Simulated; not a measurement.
# Nb, simple cubic: geometry optimisation

Method: DFT, PBEsol, plane waves (420 eV) with PAW, scalar-relativistic. The PAW files were generated under PBE, with cores re-solved for the functional.

k-point mesh 12×12×12, Fermi-Dirac smearing 0.1 eV, no spin polarisation. Cell and atoms relax.

Starting structure:

```yaml
crystal:
  lattice:
    - [2.6875991705, 0.0, 0.0]
    - [0.0, 2.6875991705, 0.0]
    - [0.0, 0.0, 2.6875991705]
  atoms:
    - { symbol: Nb, position: [0.0, 0.0, 0.0] }
hamiltonian:
  xc: pbesol
  pseudopotentials:
    kind: paw
    paw:
      Nb: "pseudopotentials/Nb.paw"
basis:
  ecutwfc: 420
  fft_grid_basis: typed
kpoints:
  mp_grid: { grid: [12, 12, 12], shift: [0, 0, 0] }
magnetization:
  spin_polarized: false
scf:
  occupations: { method: fermi_dirac, width: 0.1 }
relax:
  max_steps: 60
  f_tol: 0.01
  cell: {}
```

Question: What cell does the relaxation end in?

Answer: Pm-3m with a = 2.686 Å; 19.38 Å³ per atom against 19.41 at the start (-0.2 %).

Question: How much energy does the relaxation gain?

Answer: 0.0 meV per atom.

Path of the relaxation (the plane waves are chosen anew near the end, which can shift the energy a little):

```csv
step,E − E(final) (meV/atom),V (Å³/atom),P (GPa),max force (eV/Å)
0,0.02,19.413,-0.23,0.000
1,0.00,19.382,0.00,0.000
2,0.00,19.382,0.00,0.000
```

The PBEsol relaxation behind this needed 1.1 s on 2 threads of Intel Xeon 6975P-C (Granite Rapids). Launch command: `dft run input.yaml --threads 2 --pin off --max-ram 5120MiB --backend cpu --events-out ev --progress --plain --runs-dir out`. The host was shared with other jobs. The program was a development build.
